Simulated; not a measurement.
Theory: DFT PBE, scalar-relativistic, plane waves, PAW. All cells share a 420 eV cutoff and Γ-centred k meshes spaced at most about 0.3 Å⁻¹ (about 0.25 or finer for metals, 2π included). No spin polarisation.

All energies are static (0 K, no zero-point motion).

Problem. Which of these relaxed structures of RbSi2 is the lowest in energy?
A.

```
Rb Si
1.0
     4.03339    0.00000    0.00000
    -2.01670    3.49302    0.00000
     0.00000    0.00000    5.82305
Rb Si
1 2
Cartesian
  0.0000 0.0000 2.9115
  0.0000 2.3287 0.0000
  2.0167 1.1643 0.0000
```

B.

```
Rb Si
1.0
     0.00000    4.06912    4.06912
     4.06912    0.00000    4.06912
     4.06912    4.06912    0.00000
Rb Si
2 4
Direct
  0.50000 0.50000 0.50000
  0.75000 0.75000 0.75000
  0.12500 0.12500 0.12500
  0.62500 0.12500 0.12500
  0.12500 0.12500 0.62500
  0.12500 0.62500 0.12500
```

C.

```
Rb Si
1.0
     2.99109    0.00000    0.00000
     0.00000    2.99109    0.00000
     0.00000    0.00000    7.81215
Rb Si
1 2
Direct
  0.00000 0.00000 0.00000
  0.50000 0.50000 0.35087
  0.50000 0.50000 0.64913
```

Solution. A. The next of these, B, lies 0.34 eV/atom higher. Forms: A P6/mmm; B cubic Laves (C15) type, Fd-3m; C P4/mmm. Counting Si atoms around Rb (those within 1.25 times the shortest such distance or 1.15 times the sum of covalent radii): A has Rb 12; B has Rb 12; C has Rb 8. A holds Si–Si nets (shortest 2.33 Å); C holds Si–Si pairs (shortest 2.33 Å) (bonds between like non-metal atoms; other contacts aren't counted). All come from invented guesses. The lowest form computed is the arrangement of A in a distorted form (P-3m1), 39 meV/atom below it. Even the lowest of the cells shown lies +0.10 eV/atom against the elements.

Cells relaxed within their symmetry can be saddle points. Some structure types and database cells were kept out of the candidates from the start, so a known form may be missing.
